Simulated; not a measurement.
Start of a relaxation of HfSn3O8:

```
Hf Sn O
1.0
     5.60787    0.00000    0.00000
     0.00000    5.60787    0.00000
     0.00000    0.00000    5.60787
Hf Sn O
1 3 8
Direct
  0.00000 0.00000 0.00000
  0.50000 0.00000 0.50000
  0.50000 0.50000 0.00000
  0.00000 0.50000 0.50000
  0.75000 0.25000 0.75000
  0.25000 0.25000 0.25000
  0.75000 0.75000 0.25000
  0.25000 0.75000 0.75000
  0.25000 0.75000 0.25000
  0.75000 0.75000 0.75000
  0.25000 0.25000 0.75000
  0.75000 0.25000 0.25000
```

Method: DFT PBE, scalar-relativistic, plane waves, PAW. Cutoff 420 eV, Gaussian smearing, Γ-centred meshes. Cell and atoms relax first on a coarse mesh and then on a converged one. In between, the cell is made exact in the group found at 0.06 Å. The steps can't lower the symmetry of their start. No spin polarisation.

A guess keeps its type if space group and coordination stay and the shape of the cell changes little (axis ratios within about 15 %, angles within 6°); the volume may change.

**Question.** Does this structure survive the relaxation?

**Answer.** It keeps its type. The symmetry stays Pm-3m (No. 221). The volume per atom shrinks by 23.2 %, from 14.7 to 11.3 Å³. The shortest distance goes from 2.43 Å (Hf–O and Sn–O) to 2.22 Å (Hf–O). Counting neighbours within 15 % of an atom's shortest distance, the start has Hf 8, O 4, Sn 8 and the end Hf 8, O 4, Sn 8.

The zero of energy is the elements' standard structures at the same level (O₂ as a molecule); no fitted shifts are applied. The references include grey tin.

**Question.** At what energy does it end?

**Answer.** −1.839 eV/atom. It lies below the elements, which doesn't yet make it stable against other compounds or structures.

The last run used a 6×6×6 mesh for its 12-atom cell and Gaussian smearing of 0.02 eV. Spin–orbit coupling, which can matter for Hf, is left out. A structure relaxed within its symmetry needn't be a true minimum.

Wall times with 12 atoms in the input, where recorded: PBE single point, 14 s; PBE cell relaxation (2 runs), 56 s to 2.4 min each. They ran on one thread of Intel Xeon at 2.5 GHz (Skylake/Cascade Lake). Launch command: `dft run input.yaml --threads 1 --pin off --max-ram 2560MiB --backend cpu --events-out ev --progress --plain --runs-dir out`. This isn't a like-for-like benchmark. The hosts were shared with other jobs. The program was a development build.
